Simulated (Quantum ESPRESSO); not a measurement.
A run of Quantum ESPRESSO 7.5 is set up as follows.

The input pw.in:

```
&CONTROL
  calculation = 'vc-relax'
  prefix = 'pwscf'
  outdir = './tmp'
  pseudo_dir = './pseudo'
  tprnfor = .true.
  tstress = .true.
  disk_io = 'low'
  nstep = 40
  forc_conv_thr = 0.0004
  etot_conv_thr = 1d-05
/
&SYSTEM
  ibrav = 0
  nat = 7
  ntyp = 2
  ecutwfc = 52
  ecutrho = 414
  nbnd = 18
  input_dft = 'pbe'
  occupations = 'smearing'
  smearing = 'fd'
  degauss = 0.00367493
  vdw_corr = 'grimme-d2'
/
&ELECTRONS
  conv_thr = 1.4d-09
  electron_maxstep = 120
  mixing_beta = 0.5
/
&IONS
  ion_dynamics = 'bfgs'
/
&CELL
  cell_dynamics = 'bfgs'
  press = 50
  press_conv_thr = 0.3
/
ATOMIC_SPECIES
B     10.8100 b_lda_v1.4.uspp.F.UPF
As    74.9216 as_lda_v1.uspp.F.UPF
CELL_PARAMETERS bohr
   9.2399277581    0.0000000000    0.0000000000
  -4.6199638791    8.0020121667    0.0000000000
   0.0000000000    0.0000000000    6.6491511492
ATOMIC_POSITIONS bohr
B      3.5380955724    0.0000000000    0.0000000000
B     -1.7690477862    3.0640806463    0.0000000000
B      2.8509160929    4.9379315204    0.0000000000
B      5.7018321857    0.0000000000    0.0000000000
B     -2.8509160929    4.9379315204    0.0000000000
B      1.7690477862    3.0640806463    0.0000000000
As     0.0000000000    0.0000000000    0.0000000000
K_POINTS automatic
6 6 8 0 0 0
```

Potentials or basis: GBRV 1.5 LDA.

Launch:

```console
$ OMP_NUM_THREADS=1 pw.x -in pw.in > pw.out
```

Q: Predict the relaxed volume.

A: 10.38 Å³/atom.

Q: Predict the space group after relaxing (to 0.05 Å).

A: P6/mmm (No. 191).

Q: What does it give for the band gap on the k mesh?

A: None (metal or under the smearing width).

Q: Predict the relaxed cell.

A: a = 5.410 Å, b = 5.410 Å, c = 2.866 Å, α = 90.00°, β = 90.00°, γ = 120.00°.

Final structure:
```
B As
1.0
     5.40965    0.00000    0.00000
    -2.70483    4.68490    0.00000
     0.00000    0.00000    2.86614
B As
6 1
Direct
  0.35285 0.00000 0.00000
  0.00000 0.35285 0.00000
  0.64715 0.64715 0.00000
  0.64715 0.00000 0.00000
  0.00000 0.64715 0.00000
  0.35285 0.35285 0.00000
  0.00000 0.00000 0.00000
```

Caveat: the potentials were made for another functional, which shifts forces and pressure.

The PBE+D2 cell relaxation behind this (7 atoms in its input) took 3.5 min of wall time on one thread of AMD EPYC 9R45 (Zen 5). The host was shared with other jobs.
